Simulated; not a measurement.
The system is MgSe.

```
Mg Se
1.0
     3.44798    0.00000    0.00000
     0.00000    3.44798    0.00000
     0.00000    0.00000    3.44798
Mg Se
1 1
Direct
  0.00000 0.00000 0.00000
  0.50000 0.50000 0.50000
```

The cell was built by a generator and needn't be a form met in nature.

* Program: an electronic-structure code
* Task: relaxation of cell and atoms
* Functional: HSEsol
* Potentials or basis: built-in PAW
* Cutoff: 420 eV (not typed: the program's choice for these potentials)
* k mesh: 4 × 4 × 4
* Occupations: fermi-dirac, width 0.05 eV
* Spin: no spin polarisation

At the start: volume 20.50 Å³/atom.

Q: How do energy, volume and symmetry change on relaxing?

A: It ends after 4 steps and the volume is 19.83 Å³/atom (-3.2 %); space group Pm-3m (No. 221, to 0.05 Å).

Step by step:
```
step  energy change (eV)  largest force (eV/Å)  volume (Å³)
   1              0.0000                0.0000        40.99
   2             -0.0079                0.0000        39.15
   3             -0.0092                0.0000        39.67
   4             -0.0090                0.0000        39.67
```

Final structure:
```cif
data_structure
_symmetry_space_group_name_H-M 'P 1'
_symmetry_Int_Tables_number 1
_cell_length_a 3.4105
_cell_length_b 3.4105
_cell_length_c 3.4105
_cell_angle_alpha 90.000
_cell_angle_beta 90.000
_cell_angle_gamma 90.000
_cell_volume 39.67
loop_
_atom_site_label
_atom_site_type_symbol
_atom_site_fract_x
_atom_site_fract_y
_atom_site_fract_z
_atom_site_occupancy
Mg1 Mg 0.00000 0.00000 0.00000 1
Se1 Se 0.50000 0.50000 0.50000 1
```

Caveat: the k mesh is coarse (spacing up to 0.46 Å⁻¹), so the values aren't converged, least of all with exact exchange; the plane-wave basis is chosen anew once the cell has moved, so the energies of steps on either side of that aren't comparable; the PAW data sets come from PBE, with cores solved anew for the run's functional, which leaves a small shift of forces and pressure.

Timing: the HSEsol cell relaxation behind this (2 atoms in its input) took 20 s of wall time on one NVIDIA H100 GPU, with 2 threads of AMD EPYC 7R13 (Zen 3). The host was shared, so the time is rough. The program was a development build.
